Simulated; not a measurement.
**Gradients around a point defect in SnS with fluorine replacing S**

Defect: fluorine replacing S, cell charge +1, 36 atoms; a supercell of SnS (space group Aem2) built from a computed structure from the Materials Project (it need not be an observed phase), with the ions relaxed around the defect (PBE); its layers are parted by 8 Å of empty space, so it stands for a thin sheet, not for a bulk crystal.

Space group Cm (No. 8); a = 17.6399, b = 17.3478, c = 11.0151 Å.

| site | Wyckoff | site symmetry | x | y | z |
| --- | --- | --- | --- | --- | --- |
| Sn1 | 4b | 1 | 0.2475 | 0.8277 | 0.8710 |
| Sn2 | 4b | 1 | 0.4173 | 0.6688 | 0.8648 |
| Sn3 | 2a | m | 0.5813 | 0.5000 | 0.8641 |
| Sn4 | 2a | m | 0.4127 | 0.0000 | 0.8836 |
| Sn5 | 4b | 1 | 0.5785 | 0.8321 | 0.8669 |
| Sn8 | 2a | m | 0.7405 | 0.0000 | 0.8618 |
| Sn10 | 2a | m | 0.2499 | 0.0000 | 0.1397 |
| Sn11 | 4b | 1 | 0.4149 | 0.8309 | 0.1343 |
| Sn12 | 4b | 1 | 0.5810 | 0.6668 | 0.1304 |
| Sn14 | 2a | m | 0.5815 | 0.0000 | 0.1313 |
| Sn15 | 4b | 1 | 0.7471 | 0.8332 | 0.1265 |
| Sn18 | 2a | m | 0.9155 | 0.0000 | 0.1214 |
| F | 2a | m | 0.2752 | 0.0000 | 0.9478 |
| S20 | 4b | 1 | 0.4258 | 0.8340 | 0.8995 |
| S21 | 4b | 1 | 0.5927 | 0.6679 | 0.8955 |
| S23 | 2a | m | 0.5861 | 0.0000 | 0.8936 |
| S24 | 4b | 1 | 0.7591 | 0.8288 | 0.8889 |
| S27 | 2a | m | 0.9309 | 0.0000 | 0.8858 |
| S28 | 4b | 1 | 0.2594 | 0.8349 | 0.1046 |
| S29 | 4b | 1 | 0.4258 | 0.6659 | 0.0992 |
| S30 | 2a | m | 0.5981 | 0.5000 | 0.0976 |
| S31 | 2a | m | 0.4268 | 0.0000 | 0.1151 |
| S32 | 4b | 1 | 0.5935 | 0.8337 | 0.1016 |
| S35 | 2a | m | 0.7601 | 0.0000 | 0.0916 |

One atom of each set is listed; the run and its k-mesh use a cell of 36 atoms with edges of 11.02, 12.37, 12.37 Å.

The numbers come from a DFT calculation (r2SCAN, plane waves and PAW, scalar-relativistic, 500 eV cutoff, Γ-centred 2×2×2 k-points, Fermi–Dirac smearing 0.01 eV, cell charge +1).

Conventions: |V_zz| ≥ |V_yy| ≥ |V_xx|, η = (V_xx − V_yy)/V_zz, C_Q = eQV_zz/h.

Moments used: Q(33S) = -69.40 mb. A dash for C_Q marks nuclei without such a moment.

(1) What gradients do the nuclei at and around the defect feel?

Answers

(1) The run is not spin-polarised.

```json
{"site": "F", "atoms alike": "1", "distance (Å)": "0.00", "V_zz (10²¹ V/m²)": "7.24", "η": "0.32", "C_Q (MHz)": "–"}
{"site": "Sn10", "atoms alike": "1", "distance (Å)": "2.16", "V_zz (10²¹ V/m²)": "-8.09", "η": "0.23", "C_Q (MHz)": "–"}
{"site": "Sn4", "atoms alike": "1", "distance (Å)": "2.53", "V_zz (10²¹ V/m²)": "-24.5", "η": "0.84", "C_Q (MHz)": "–"}
{"site": "Sn1", "atoms alike": "2", "distance (Å)": "3.14", "V_zz (10²¹ V/m²)": "-18.22", "η": "0.22", "C_Q (MHz)": "–"}
{"site": "S31", "atoms alike": "1", "distance (Å)": "3.25", "V_zz (10²¹ V/m²)": "1.51", "η": "0.08", "C_Q (MHz)": "-2.53"}
{"site": "S28", "atoms alike": "2", "distance (Å)": "3.36", "V_zz (10²¹ V/m²)": "-2.20", "η": "0.72", "C_Q (MHz)": "3.69"}
{"site": "S30", "atoms alike": "1", "distance (Å)": "3.53", "V_zz (10²¹ V/m²)": "2.76", "η": "0.26", "C_Q (MHz)": "-4.63"}
{"site": "Sn3", "atoms alike": "1", "distance (Å)": "3.54", "V_zz (10²¹ V/m²)": "-17.57", "η": "0.40", "C_Q (MHz)": "–"}
{"site": "S20", "atoms alike": "2", "distance (Å)": "3.95", "V_zz (10²¹ V/m²)": "-2.14", "η": "0.84", "C_Q (MHz)": "3.59"}
{"site": "Sn8", "atoms alike": "1", "distance (Å)": "8.26", "V_zz (10²¹ V/m²)": "-21.1", "η": "0.37", "C_Q (MHz)": "–"}
{"site": "S35", "atoms alike": "1", "distance (Å)": "8.70", "V_zz (10²¹ V/m²)": "2.26", "η": "0.96", "C_Q (MHz)": "-3.79"}
```

The nearest sites are listed, then the nearest (where missing) and the farthest of each element: 11 of 24 sites, with |V_zz| up to 17.70 on the others.

In the pure host the sites of S and Sn aren't cubic and carry a gradient already, which isn't given here, so their values aren't the defect's effect alone.

The impurity has 2 Sn at 2.16–2.53 Å, angle 118°; also 2 Sn at 3.14 Å. It stands 0.6 Å off the host's site.

The defect repeats with the cell of 36 atoms, so it feels its images. Sn8 and S35 lie about as near to a second image as to the first, so V_zz and η there (zeros too) aren't those beside a lone defect. The relaxation keeps the site symmetry m of the start, so the impurity can move only within its mirror plane; a start off the site could end lower. A uniform background compensates the cell's charge. Without spin–orbit coupling (the program notes it for Sn) the gradients can shift by some per cent, and by up to a factor of two, as the program warns. Where η is near 1 the sign of V_zz means little. At these positions the forces reach 0.4 eV/Å with r2SCAN.

Time and hardware: the run behind this (36 atoms in its input) took 2.4 min (wall time) on 4 threads of Intel Xeon Platinum 8488C (Sapphire Rapids). Launch command: `dft run input.yaml --threads 4 --pin off --max-ram 8192MiB --backend cpu --events-out ev --progress --plain --runs-dir out`. The machine was shared, so the time is rough. The program was a development build.
